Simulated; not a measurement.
The calculation used DFT PBE, scalar-relativistic, plane waves, PAW. Settings: cutoff 420 eV, Γ-centred meshes spaced at most about 0.3 Å⁻¹, and about 0.25 Å⁻¹ or finer for metals (2π included), Gaussian smearing. No spin polarisation.

Temperature and zero-point effects are left out.

Two relaxed structures of Al3BN2:

1.

Space group P-3m1 (No. 164). a = 2.868 Å, b = 2.868 Å, c = 7.870 Å, α = 90.00°, β = 90.00°, γ = 120.00°
| atom | site | symmetry | x | y | z |
| --- | --- | --- | --- | --- | --- |
| Al | 2d | 3m. | 0.3333 | 0.6667 | 0.6999 |
| Al | 1a | -3m. | 0.0000 | 0.0000 | 0.0000 |
| B | 1b | -3m. | 0.0000 | 0.0000 | 0.5000 |
| N | 2d | 3m. | 0.3333 | 0.6667 | 0.1492 |

2.

Space group P6_3/mmc (No. 194). a = 2.867 Å, b = 2.867 Å, c = 15.744 Å, α = 90.00°, β = 90.00°, γ = 120.00°
```csv
atom,site,symmetry,x,y,z
Al,2a,-3m.,0.0000,0.0000,0.0000
Al,4f,3m.,0.3333,0.6667,0.1501
B,2b,-6m2,0.0000,0.0000,0.2500
N,4f,3m.,0.3333,0.6667,0.5746
```

Problem. Which form is favoured at zero pressure, and by what margin per atom?

Solution. They are level within the accuracy (under 1 meV/atom apart). Cell 1 has space group P-3m1 (No. 164), 9.3 Å³/atom and no gap on its mesh; cell 2 has space group P6_3/mmc (No. 194), 9.3 Å³/atom and no gap. In cell 1, Al on a site of symmetry 3m has 3 N at 2.04 Å and 3 B at 2.28 Å; B has 6 Al at 2.28 Å; around N lie 6 Al at 2.03–2.04 Å; 1 more site not described. In cell 2, Al on a site of symmetry -3m is surrounded by 6 N at 2.03 Å; around B lie 6 Al at 2.28 Å; around N lie 6 Al at 2.03–2.04 Å; 1 more site not described. Both come from invented guesses.

The k mesh leaves some 4 meV/atom of noise in the energy of each metallic cell. Cells relaxed within their symmetry can be saddle points.
